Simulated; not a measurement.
Structures of Al3Cl2: which is lowest?

Plane-wave DFT with scalar-relativistic PAW potentials, cutoff 420 eV, Γ-centred meshes chosen by cell and gap, Gaussian smearing with energies taken to zero width. Every cell was relaxed (cell and atoms) in a run of its own, within the symmetry of its start. Functional: PBE.

Relaxed structures (starts from databases or built by putting these elements on another compound's sites):
A. P-3m1, 5 atoms in the computed cell, a = 4.428 Å, c = 8.745 Å; sites (symmetry × multiplicity) Al -3m. × 1 + 3m. × 2, Cl 3m. × 2; start: built
B. Pn-3m, 10 atoms in the computed cell, a = 6.879 Å; sites (symmetry × multiplicity) Al -42.m × 6, Cl .-3m × 4; start: built

Problem. Rank them by energy. Could pressure change the order?

Solution.
| structure | group | E − E(lowest) (meV/atom) | V (Å³/atom) | gap on mesh (eV) |
| --- | --- | --- | --- | --- |
| A | P-3m1 | 0.0 | 29.70 | 0.00 |
| B | Pn-3m | 487 | 32.55 | 0.00 |

A is lowest, 487 meV/atom under B. The lowest is also the densest of these, so pressure wouldn't bring one of the others in at first order. Other structures may lie lower than all of these, and vibrations aren't counted.

Spin polarisation was left out, and a magnetic state may lie lower.

Of two timed runs behind this (PBE cell relaxation; inputs of 5 to 10 atoms), the shorter needed 71 s of wall time and the longer 1.7 min, on one thread of Intel Xeon Platinum 8259CL (Skylake/Cascade Lake). Launch command: `dft run input.yaml --threads 1 --pin off --max-ram 2560MiB --backend cpu --events-out ev --progress --plain --runs-dir out`. The hosts were shared, and the program was a development build.
